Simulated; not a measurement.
The calculation used an electronic-structure code, DFT PBE, scalar-relativistic, plane waves, PAW. All cells share a 420 eV cutoff and Γ-centred k meshes spaced about 0.3 Å⁻¹ or finer (0.25 for metals, 2π included). No spin polarisation.

Temperature and zero-point effects are left out.

Two relaxed structures of ZnGa4O2:

A.

Space group P-3m1 (No. 164). a = 2.996 Å, b = 2.996 Å, c = 15.818 Å, α = 90.00°, β = 90.00°, γ = 120.00°
```
atom  site  symmetry       x       y       z
  Zn    1a      -3m. 0.0000  0.0000  0.0000
  Ga    2d       3m. 0.6667  0.3333  0.8516
  Ga    2d       3m. 0.3333  0.6667  0.5752
   O    2c       3m. 0.0000  0.0000  0.6276
```

B.

Space group I-42m (No. 121). a = 4.356 Å, b = 4.356 Å, c = 12.483 Å, α = 90.00°, β = 90.00°, γ = 90.00°
```csv
atom,site,symmetry,x,y,z
Zn,2a,-42m,0.0000,0.0000,0.0000
Ga,8i,..m,0.2884,0.7116,0.1422
O,4d,-4..,0.5000,0.0000,0.2500
```

Question: Which form is favoured at zero pressure, and by what margin per atom?

Answer: B is lower, by 52 meV/atom. A has space group P-3m1 (No. 164), 17.6 Å³/atom and no gap on its mesh; B has space group I-42m (No. 121), 16.9 Å³/atom and no gap. Counting Ga or Zn atoms around O (for each partner element, those within 1.25 times its shortest distance or 1.15 times the sum of covalent radii, where it is the nearest in units of that sum or under 1.3), A has O 3 and B has O 4. Both come from trial cells of a structure search.

Trial moments fell under 0.15 μB along the way in P-3m1 and I-42m; another start might hold them. With atoms moved at random, B came back. A had no clear such test and can be a saddle point.

Wall times with 7 atoms in the input, where recorded: PBE single point (4 runs), 28 s to 2.2 min each; PBE cell relaxation (2 runs), 5.2 to 7.5 min each. They ran on one thread of Intel Xeon at 2.5 GHz (Skylake/Cascade Lake). Launch command: `dft run input.yaml --threads 1 --pin off --max-ram 2560MiB --backend cpu --events-out ev --progress --plain --runs-dir out`. The times give a sense of scale, and aren't a controlled comparison. The hosts were shared with other jobs. The program was a development build.
